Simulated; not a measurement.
The elements of this relaxed trial crystal are hidden behind letters.

```
lattice vectors (Å)
   4.3986    0.0000    0.0000
   0.0000    4.3986    0.0000
   0.0000    0.0000   12.9227
fractional positions
X 0.5000 0.5000 0.7655
X 0.5000 0.5000 0.2345
X 0.0000 0.0000 0.5000
Z 0.0000 0.0000 0.0000
Q 0.5000 0.0000 0.8996
Q 0.0000 0.5000 0.1004
Q 0.0000 0.5000 0.6328
Q 0.5000 0.0000 0.3672
```

All numbers below come from DFT PBE, scalar-relativistic, plane waves, PAW. Plane waves to 420 eV, a 6×6×2 mesh through Γ for the 8-atom cell and 0.02 eV Gaussian smearing; no spin polarisation.

```
Space group                              : P-4m2 (No. 115)
Conventional cell                        : a = 4.399 Å, c = 12.923 Å
Volume per atom                          : 31.25 Å³
Density                                  : 3.93 g/cm³
Formation energy                         : −0.702 eV/atom
Gap on the 6×6×2 mesh of the 8-atom cell : 2.29 eV
```

Energies are uncorrected and count from the elements' standard states at the same level.

**Question.** X is an s-block element of period 3, Z is an s-block element of period 2 and Q is a p-block element of period 5. Which elements are they?

**Answer.** X = Mg, Z = Be, Q = Te, so the formula is Mg3BeTe4. Density times volume gives a mean mass of 3.93 × 31.25/1.6605 = 74.0 u per atom, and this set has 74.0 u. Around Mg on a site of symmetry 2mm lie 4 Te at 2.79–2.80 Å; around Be lie 4 Te at 2.55 Å; Te on its first site has 2 Be at 2.55 Å and 2 Mg at 2.80 Å; 2 more sites not described. Other sets within the hints have nearly the same mass, so mass alone doesn't settle it; this one was computed.

Spin–orbit coupling, which can matter for Te, is left out. Kohn–Sham gaps at this level usually fall short of measured ones. The missing spin–orbit coupling can work the other way here. A structure relaxed within its symmetry needn't be a true minimum. Another cell of the same search, in Pmn2_1, lies 25 meV/atom lower, so this cell isn't the stable form at this level.

Cost: 3 of the runs behind this (PBE cell relaxation; inputs of 8 to 16 atoms) took 36 s to 5.8 min of wall time each, on one thread of Intel Xeon 6975P-C (Granite Rapids). Launch command: `dft run input.yaml --threads 1 --pin off --max-ram 2560MiB --backend cpu --events-out ev --progress --plain --runs-dir out`. The hosts were shared, and the program was a development build.
